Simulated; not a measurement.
Cd3P2: reading a single point

```xyz
10
Lattice="6.0942 0.0649 -0.1110 0.0649 6.0603 -0.0948 -0.1110 -0.0948 6.0464" Properties=species:S:1:pos:R:3 pbc="T T T"
P     0.0393    3.0406    3.0008
Cd    0.0006    2.8533    5.9521
Cd    2.8840   -0.0090    3.0217
Cd    0.1090    0.0234    2.9444
Cd    2.9181   -0.0093    5.9617
Cd    3.0406    3.1566    0.0563
P     1.5313    1.4197    1.4435
P     1.5939    4.6324    4.4645
Cd    4.5195    4.5911    1.2185
P     4.4929    1.5157    4.4449
```

The numbers come from plane-wave PAW DFT: r2SCAN, no spin polarisation, 500 eV, 3×3×3 Γ-centred k points, gaussian occupations (width 0.0267 eV). Nothing was relaxed.

(1) Is there a gap?

(2) Describe some of the short contacts.

(3) Is it stable against the elements?

(4) Which atom feels the largest force, and which way?

Origin: a cell with a point defect, so it need not be a known compound. Caveats: the k mesh is coarse if the cell is a metal; atoms or cell far from equilibrium.

Results:

(1) It is a metal, with about 3.4 states/eV a cell as the mean within 0.25 eV of the Fermi level.

(2) Cd–Cd at 2.37 Å: least valence density 0.56 e/Å³ and ELF 0.20 there. P–P at 2.66 Å: least valence density 0.34 e/Å³ and ELF 0.58 there. Cd–P at 2.43 Å is left out, since its least density falls inside a PAW sphere. These are pseudo-fields; inside the PAW spheres they differ from the all-electron ones.

(3) 0.46 eV an atom against the elements' usual phases (free molecules for gases, crystals otherwise, with no correction for O₂ or N₂), so at this geometry it isn't bound against them. Relaxing would lower it.

(4) The largest is on Cd9: 4.40 eV/Å, components (3.18, 0.84, 2.91). It makes 153° with the line to a nearest neighbour, Cd6 at 2.37 Å, pointing away from it.

The run behind this (10 atoms in its input) took 77 s of wall time on 2 threads (processor not recorded). The program was a development build.
